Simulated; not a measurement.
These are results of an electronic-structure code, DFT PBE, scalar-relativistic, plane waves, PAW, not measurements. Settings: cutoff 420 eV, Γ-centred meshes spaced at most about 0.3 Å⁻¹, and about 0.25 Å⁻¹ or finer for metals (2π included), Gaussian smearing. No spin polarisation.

All energies are static (0 K, no zero-point motion).

Two relaxed structures of B3C2:

1.

```
CELL_PARAMETERS angstrom
1.36961 0.79075 7.22129
-1.36961 0.79075 7.22129
0.00000 -1.58149 7.22129
ATOMIC_POSITIONS crystal
B 0.40544 0.40544 0.40544
B 0.59456 0.59456 0.59456
B 0.00000 0.00000 0.00000
C 0.92974 0.92974 0.92974
C 0.07026 0.07026 0.07026
```

2.

```
CELL_PARAMETERS angstrom
-1.36197 1.36197 9.60662
1.36197 -1.36197 9.60662
1.36197 1.36197 -9.60662
ATOMIC_POSITIONS crystal
B 0.59313 0.59313 0.00000
B 0.40687 0.40687 0.00000
B 0.00000 0.00000 0.00000
B 0.81574 0.81574 0.00000
B 0.18426 0.18426 0.00000
B 0.25000 0.75000 0.50000
C 0.64643 0.14643 0.50000
C 0.45106 0.95106 0.50000
C 0.04894 0.54894 0.50000
C 0.85357 0.35357 0.50000
```

Problem. Which form is favoured at zero pressure, and by what margin per atom?

Solution. Cell 1 is lower, by 297 meV/atom. Cell 1 has space group R-3m (No. 166), 9.4 Å³/atom and no gap on its mesh; cell 2 has B and C ordered on diamond sites, space group I-4m2 (No. 119), 7.1 Å³/atom and no gap. Counting C atoms around B (those within 1.25 times the shortest such distance or 1.15 times the sum of covalent radii, 1.27 where that leaves under three; the shortest distance is added where it exceeds 1.18 times the sum of covalent radii; a slash parts the counts of unlike sites), cell 1 has B 2/3 and cell 2 has B 2/4/8 from 2.8 Å. Cell 2 holds B–B nets (shortest 1.86 Å); in cell 1 the shortest B–B distance is 2.22 Å, near bonding range too. Even the lower one lies +0.20 eV/atom against the reference forms of the elements (uncorrected), so neither is stable at this level. In cell 1, B on a site of symmetry 3m is surrounded by 3 C at 1.58 Å; around B on a site of symmetry -3m lie 2 C at 1.52 Å; C is surrounded by 4 B at 1.52–1.58 Å. In cell 2, around B on a site of symmetry 2mm lie 2 C at 1.60 Å and 2 C at 1.70 Å; around B on a site of symmetry -4m2 lie 4 C at 1.66 Å; around C on its first site lie 2 B at 1.54 Å and 2 B at 1.70 Å; 3 more sites not described. Both come from invented guesses.

No dispersion correction is applied, so the spacing and binding between layers, chains or molecules are poorly described (R-3m), and this can change margins and order among such cells. In R-3m an odd number of electrons in the primitive cell allows no gap without spin; a larger cell or a magnetic state could open one. Cells relaxed within their symmetry can be saddle points.
